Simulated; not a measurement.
Method: DFT PBE, scalar-relativistic, plane waves, PAW, and for the lanthanide a 4f-in-core norm-conserving potential. Settings: cutoff 690 eV, Γ-centred meshes spaced at most about 0.3 Å⁻¹, and about 0.25 Å⁻¹ or finer for metals (2π included), Gaussian smearing. No spin polarisation.

These are static total energies at zero pressure.

Two relaxed structures of TbSi₃W₂:

A.

```
Tb Si W
1.0
     6.89523    0.00000    0.00000
     0.00000    4.29790    0.00000
    -0.20345    0.00000    7.12057
Tb Si W
2 6 4
Direct
  0.50387 0.25000 0.24501
  0.49612 0.75000 0.75499
  0.74190 0.75000 0.42438
  0.75762 0.25000 0.91533
  0.25810 0.25000 0.57562
  0.24238 0.75000 0.08468
  0.92755 0.75000 0.75174
  0.07245 0.25000 0.24826
  0.12854 0.75000 0.43475
  0.11730 0.25000 0.90093
  0.87146 0.25000 0.56525
  0.88270 0.75000 0.09907
```

B.

```
Tb Si W
1.0
     4.25258    0.00000    0.00000
    -2.12629    3.68285    0.00000
     0.00000    0.00000    6.73775
Tb Si W
1 3 2
Direct
  0.00000 0.00000 0.50000
  0.33333 0.66667 0.25394
  0.66667 0.33333 0.74606
  0.00000 0.00000 0.00000
  0.33333 0.66667 0.87826
  0.66667 0.33333 0.12174
```

Question: Which is lower in energy, and by how much?

Answer: A is lower, by 14 meV/atom. A has space group P2_1/m (No. 11), 17.6 Å³/atom and no gap on its mesh; B has space group P-3m1 (No. 164), 17.6 Å³/atom and no gap. Counting Si atoms around Tb and W (those within 1.25 times the shortest such distance or 1.15 times the sum of covalent radii, 1.27 where that leaves under three; a plus sign parts nearer from farther groups), A has Tb 7, W 7 and B has Tb 6+2, W 7. Origin: A, invented, then shaken at random and relaxed again; B, invented.

The k mesh leaves some 4 meV/atom of noise in the energy of each metallic cell. Spin–orbit coupling, which can matter for W, is left out. Cells relaxed within their symmetry can be saddle points.

The lanthanide is trivalent by construction, without f bands, f moments or other valences.
